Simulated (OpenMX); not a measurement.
# CuO (F-43m) in OpenMX: further runs, part 2 of 2

OpenMX 3.8.5. The steps go on from the part before.

### 4 Single point, PBE

This run uses another cell than the first one, of 12.10 Å³/atom, 1.091 times its volume.

Input file CuO.dat:

```
System.CurrrentDirectory             ./
System.Name                          CuO
DATA.PATH                            ./DFT_DATA13
level.of.stdout                      1
level.of.fileout                     0
Species.Number                       2
<Definition.of.Atomic.Species
  Cu  Cu6.0H-s3p2d2          Cu_PBE13H
  O   O6.0-s2p2d1            O_PBE13
Definition.of.Atomic.Species>

Atoms.Number                         2
Atoms.SpeciesAndCoordinates.Unit     FRAC
<Atoms.SpeciesAndCoordinates
    1  Cu    0.0000000000    0.0000000000    0.0000000000   9.500  9.500
    2  O     0.2500000000    0.2500000000    0.2500000000   3.000  3.000
Atoms.SpeciesAndCoordinates>

Atoms.UnitVectors.Unit               Ang
<Atoms.UnitVectors
     0.0000000000    2.2957995131    2.2957995131
     2.2957995131    0.0000000000    2.2957995131
     2.2957995131    2.2957995131    0.0000000000
Atoms.UnitVectors>

scf.XcType                           GGA-PBE
scf.SpinPolarization                 off
scf.ElectronicTemperature            580.226
scf.energycutoff                     500.0
scf.maxIter                          100
scf.EigenvalueSolver                 band
scf.Kgrid                            7 7 7
scf.Mixing.Type                      rmm-diisk
scf.Init.Mixing.Weight               0.05
scf.Min.Mixing.Weight                0.001
scf.Max.Mixing.Weight                0.3
scf.Mixing.History                   25
scf.Mixing.StartPulay                8
scf.criterion                        1.0e-8
scf.stress.tensor                    on
MD.Type                              nomd
```

Potentials or basis: OpenMX 2013 PBE set, Cu6.0H-s3p2d2, O6.0-s2p2d1, grid cutoff 500 Ry.

Started as:

```bash
openmx CuO.dat -nt 1 > CuO.std
```

CuO.out:

```text
Required cutoff energy (Ryd) for 3D-grids = 500.0000
      Used cutoff energy (Ryd) for 3D-grids = 509.6833, 509.6833, 509.6833
  Num. of grids of a-, b-, and c-axes = 36, 36, 36

  Num.Grid1.    36
  Num.Grid2.    36
  Num.Grid3.    36

  Cell_Volume =    163.315867195080 (Bohr^3)
  GridVol     =      0.003500425823 (Bohr^3)
  Cell vectors (bohr) of the grid cell (gtv)
    gtv_a =  0.000000000000,  0.120512000124,  0.120512000124
    gtv_b =  0.120512000124,  0.000000000000,  0.120512000124
    gtv_c =  0.120512000124,  0.120512000124,  0.000000000000
    |gtv_a| =  0.170429705004
    |gtv_b| =  0.170429705004
    |gtv_c| =  0.170429705004

[... 207 lines left out ...]
   sum over m     -0.003337696 -0.003337696  -0.006675392   0.000000000
   sum over m+mul  0.901554912  0.901554912   1.803109824   0.000000000
  px          0    0.769052401  0.769052401   1.538104801   0.000000000
  py          0    0.769052477  0.769052477   1.538104954   0.000000000
  pz          0    0.769052421  0.769052421   1.538104843   0.000000000
   sum over m      2.307157299  2.307157299   4.614314598   0.000000000
  px          1   -0.004273041 -0.004273041  -0.008546083   0.000000000
  py          1   -0.004273017 -0.004273017  -0.008546034   0.000000000
  pz          1   -0.004273019 -0.004273019  -0.008546039   0.000000000
   sum over m     -0.012819077 -0.012819077  -0.025638155   0.000000000
   sum over m+mul  2.294338221  2.294338221   4.588676443   0.000000000
  d3z^2-r^2   0    0.001159320  0.001159320   0.002318640   0.000000000
  dx^2-y^2    0    0.001159319  0.001159319   0.002318639   0.000000000
  dxy         0    0.001583130  0.001583130   0.003166261   0.000000000
  dxz         0    0.001583130  0.001583130   0.003166260   0.000000000
  dyz         0    0.001583129  0.001583129   0.003166257   0.000000000
   sum over m      0.007068028  0.007068028   0.014136056   0.000000000
   sum over m+mul  0.007068028  0.007068028   0.014136056   0.000000000

***********************************************************
       xyz-coordinates (Ang) and forces (Hartree/Bohr)
***********************************************************

<coordinates.forces
  2
    1    Cu     0.00000   0.00000   0.00000  -0.000242053249 -0.000241947514 -0.000241973266
    2     O     1.14790   1.14790   1.14790   0.000248299937  0.000248194332  0.000248220038
coordinates.forces>

***********************************************************
       Fractional coordinates of the final structure
***********************************************************

     1     Cu     0.00000000000000   0.00000000000000   0.00000000000000
     2      O     0.25000000000000   0.25000000000000   0.25000000000000
```

CuO.std:

```text
*******************************************************
 Welcome to OpenMX   Ver. 3.8.5
 Copyright (C), 2002-2014, T. Ozaki
 OpenMX comes with ABSOLUTELY NO WARRANTY.
 This is free software, and you are welcome to
 redistribute it under the constitution of the GNU-GPL.
*******************************************************
[... 216 lines left out ...]
  Uzs   =       0.000000000000
  Uzo   =       0.000000000000
  Uef   =       0.000000000000
  UvdW  =       0.000000000000
  Utot  =    -213.956848320329

*******************************************************
             MD or geometry opt. at MD = 1
*******************************************************

outputting data on grids to files...

The calculation was normally finished.
```

Results:

```
Free energy            : -5822.0829 eV
Pressure               : -2.7 GPa
Band gap on the k mesh : none (metal or under the smearing width)
Mulliken charges       : Cu +0.41; O -0.41 e
```

Levels at points of the mesh, in eV from the Fermi level:
```csv
k point,band 9,band 10,band 11,band 12,band 13,band 14,band 15,band 16,band 17,band 18
"(0.00, 0.00, 0.00)",-2.05,-2.05,0.76,0.77,0.77,1.38,15.15,15.15,15.16,23.25
```

Caveat: Mulliken charges move with the basis; the basis of atomic orbitals isn't converged, which shifts pressures, moduli and gaps; an odd number of electrons without spin polarisation forces a metal; a magnetic or distorted state may lie lower; the run has no spin polarisation; semilocal functionals often make such compounds metallic where correlation or magnetic order opens a gap, which also shifts bond lengths. With open d or f shells a metallic result of PBE can be an artefact of self-interaction; +U or a hybrid may open a gap.

### 5 Single point, PBE

This run uses another cell than the first one, of 12.60 Å³/atom, 1.136 times its volume.

CuO.dat: that of step 4 with these lines changed.

```diff
@@ -20,5 +20,5 @@
 <Atoms.UnitVectors
-     0.0000000000    2.2957995131    2.2957995131
-     2.2957995131    0.0000000000    2.2957995131
-     2.2957995131    2.2957995131    0.0000000000
+     0.0000000000    2.3272527300    2.3272527300
+     2.3272527300    0.0000000000    2.3272527300
+     2.3272527300    2.3272527300    0.0000000000
 Atoms.UnitVectors>
```

Started as:

```bash
openmx CuO.dat -nt 1 > CuO.std
```

It converged, with:

```yaml
Free_energy: -5822.0508 eV
Pressure: -7.1 GPa
Band_gap_on_the_k_mesh: none (metal or under the smearing width)
Mulliken_charges: Cu +0.41; O -0.41 e
```

Levels at points of the mesh, in eV from the Fermi level:
| k point | band 10 | band 11 | band 12 | band 13 | band 14 | band 15 | band 16 | band 17 |
| --- | --- | --- | --- | --- | --- | --- | --- | --- |
| (0.00, 0.00, 0.00) | -1.95 | 0.72 | 0.74 | 0.74 | 1.32 | 14.77 | 14.77 | 14.78 |

Caveat: Mulliken charges move with the basis; the basis of atomic orbitals isn't converged, which shifts pressures, moduli and gaps; an odd number of electrons without spin polarisation forces a metal; a magnetic or distorted state may lie lower; the run has no spin polarisation; semilocal functionals often make such compounds metallic where correlation or magnetic order opens a gap, which also shifts bond lengths.

### 6 Single point, PBE

This run uses another cell than the first one, of 13.11 Å³/atom, 1.182 times its volume.

CuO.dat: that of step 5 with these lines changed.

```diff
@@ -20,5 +20,5 @@
 <Atoms.UnitVectors
-     0.0000000000    2.3272527300    2.3272527300
-     2.3272527300    0.0000000000    2.3272527300
-     2.3272527300    2.3272527300    0.0000000000
+     0.0000000000    2.3578779885    2.3578779885
+     2.3578779885    0.0000000000    2.3578779885
+     2.3578779885    2.3578779885    0.0000000000
 Atoms.UnitVectors>
```

Potentials or basis: OpenMX 2013 PBE set, Cu6.0H-s3p2d2, O6.0-s2p2d1, grid cutoff 500 Ry.

Started as:

```bash
openmx CuO.dat -nt 1 > CuO.std
```

It converged, with:

| Item | Value |
| --- | --- |
| Free energy | -5821.9954 eV |
| Pressure | -10.5 GPa |
| Band gap on the k mesh | none (metal or under the smearing width) |
| Mulliken charges | Cu +0.42; O -0.42 e |

Levels at points of the mesh, in eV from the Fermi level:
| k point | band 10 | band 11 | band 12 | band 13 | band 14 | band 15 | band 16 | band 17 |
| --- | --- | --- | --- | --- | --- | --- | --- | --- |
| (0.00, 0.00, 0.00) | -1.87 | 0.69 | 0.71 | 0.71 | 1.26 | 14.43 | 14.43 | 14.44 |

Caveat: Mulliken charges move with the basis; the basis of atomic orbitals isn't converged, which shifts pressures, moduli and gaps; an odd number of electrons without spin polarisation forces a metal; a magnetic or distorted state may lie lower; the run has no spin polarisation; semilocal functionals often make such compounds metallic where correlation or magnetic order opens a gap, which also shifts bond lengths. With open d or f shells a metallic result of PBE can be an artefact of self-interaction; +U or a hybrid may open a gap.

### 7 Single point, PBE

This run uses another cell than the first one, of 13.61 Å³/atom, 1.227 times its volume.

CuO.dat: that of step 6 with these lines changed.

```diff
@@ -20,5 +20,5 @@
 <Atoms.UnitVectors
-     0.0000000000    2.3578779885    2.3578779885
-     2.3578779885    0.0000000000    2.3578779885
-     2.3578779885    2.3578779885    0.0000000000
+     0.0000000000    2.3877277141    2.3877277141
+     2.3877277141    0.0000000000    2.3877277141
+     2.3877277141    2.3877277141    0.0000000000
 Atoms.UnitVectors>
```

Started as:

```bash
openmx CuO.dat -nt 1 > CuO.std
```

Results (log left out):

```yaml
Free_energy: -5821.9216 eV
Pressure: -12.7 GPa
Band_gap_on_the_k_mesh: none (metal or under the smearing width)
Mulliken_charges: Cu +0.42; O -0.42 e
```

Levels at points of the mesh, in eV from the Fermi level:
| k point | band 11 | band 12 | band 13 | band 14 | band 15 | band 16 |
| --- | --- | --- | --- | --- | --- | --- |
| (0.00, 0.00, 0.00) | 0.66 | 0.68 | 0.68 | 1.21 | 14.13 | 14.13 |

Caveat: Mulliken charges move with the basis; the basis of atomic orbitals isn't converged, which shifts pressures, moduli and gaps; an odd number of electrons without spin polarisation forces a metal; a magnetic or distorted state may lie lower; the run has no spin polarisation; semilocal functionals often make such compounds metallic where correlation or magnetic order opens a gap, which also shifts bond lengths. With open d or f shells a metallic result of PBE can be an artefact of self-interaction; +U or a hybrid may open a gap.

### 8 The runs side by side

```tsv
cell	gap on the mesh (eV)	pressure (GPa)
F-43m, 11.09 Å³/atom	none	10.2
F-43m, 11.6 Å³/atom	none	2.9
F-43m, 12.1 Å³/atom	none	-2.7
F-43m, 12.6 Å³/atom	none	-7.1
F-43m, 13.11 Å³/atom	none	-10.5
F-43m, 13.61 Å³/atom	none	-12.7
```

Alike in all rows: task single point; level PBE; potentials or basis OpenMX 2013 PBE set, Cu6.0H-s3p2d2, O6.0-s2p2d1, grid cutoff 500 Ry; no spin polarisation; k mesh 7 × 7 × 7; smearing fermi-dirac 0.05 eV.

Caveats: the basis of atomic orbitals isn't converged, which shifts pressures, moduli and gaps; an odd number of electrons without spin polarisation forces a metal; a magnetic or distorted state may lie lower; the run has no spin polarisation; semilocal functionals often make such compounds metallic where correlation or magnetic order opens a gap, which also shifts bond lengths.

Absolute energies hang on the potentials; compare differences alone.
